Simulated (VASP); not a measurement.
Input of a VASP 6.6.1 run:

The input INCAR:

```
PREC     = Accurate       # precision mode
ENCUT    = 520            # plane-wave cutoff, eV
EDIFF    = 1E-6           # SCF threshold, eV
ISMEAR   = 0              # smearing method
SIGMA    = 0.05           # smearing width, eV
LREAL    = False          # projectors in reciprocal space
LASPH    = True           # aspherical terms in the spheres
NELM     = 60             # most SCF steps
ALGO     = Normal         # electronic algorithm
ISIF     = 2              # what is computed and relaxed
LWAVE    = False          # write WAVECAR
LCHARG   = False          # write CHGCAR
ISPIN    = 2              # spin polarisation
MAGMOM   = -0.51 0 0      # initial moments
LORBIT   = 11             # projections on sites
LMAXMIX  = 4              # l up to which the mixer works
LDAU     = True           # DFT+U
LDAUTYPE = 2            
LDAUL    = 2 -1           # shell
LDAUU    = 5 0            # U, eV
LDAUJ    = 0 0          
LDAUPRINT= 1            
GGA      = PS             # functional
```

File KPOINTS:

```
regular mesh
0
Gamma
  5 5 5
```

POSCAR

```
Te2Pt
1.0
    0.0000000000      3.3494736800      3.3494736800
    3.3494736800      0.0000000000      3.3494736800
    3.3494736800      3.3494736800      0.0000000000
Pt Te
1 2
Direct
    0.0000000000      0.0000000000      0.0000000000
    0.2500000000      0.2500000000      0.2500000000
    0.7500000000      0.7500000000      0.7500000000
```

Potentials or basis: VASP PAW PBE potentials, release 64 (Pt, Te).

Launch:

```console
$ cat potpaw_PBE.64/Pt/POTCAR potpaw_PBE.64/Te/POTCAR > POTCAR
$ mpirun -np 1 vasp_std > vasp.out
```

Q: Predict the band gap on the k mesh.

A: None (metal or under the smearing width).

Q: What does it give for the pressure?

A: -3.0 GPa.

Eigenvalues of the final occupation matrices:
```csv
site,spin,trace,eigenvalues
site 1 d,1,4.28,0.83 0.83 0.83 0.90 0.90
site 1 d,2,4.45,0.88 0.88 0.88 0.91 0.91
```

Caveat: the PAW data sets were made with another functional, which shifts forces and pressure a little; the U is typed as a test and isn't derived for this compound. The state reached can hang on the start; a lower one may exist.

Cost: the PBEsol+U single point behind this (3 atoms in its input) took 39 s (wall time) on one MPI rank of Intel Xeon Platinum 8488C (Sapphire Rapids). The host was shared, so the time is rough.
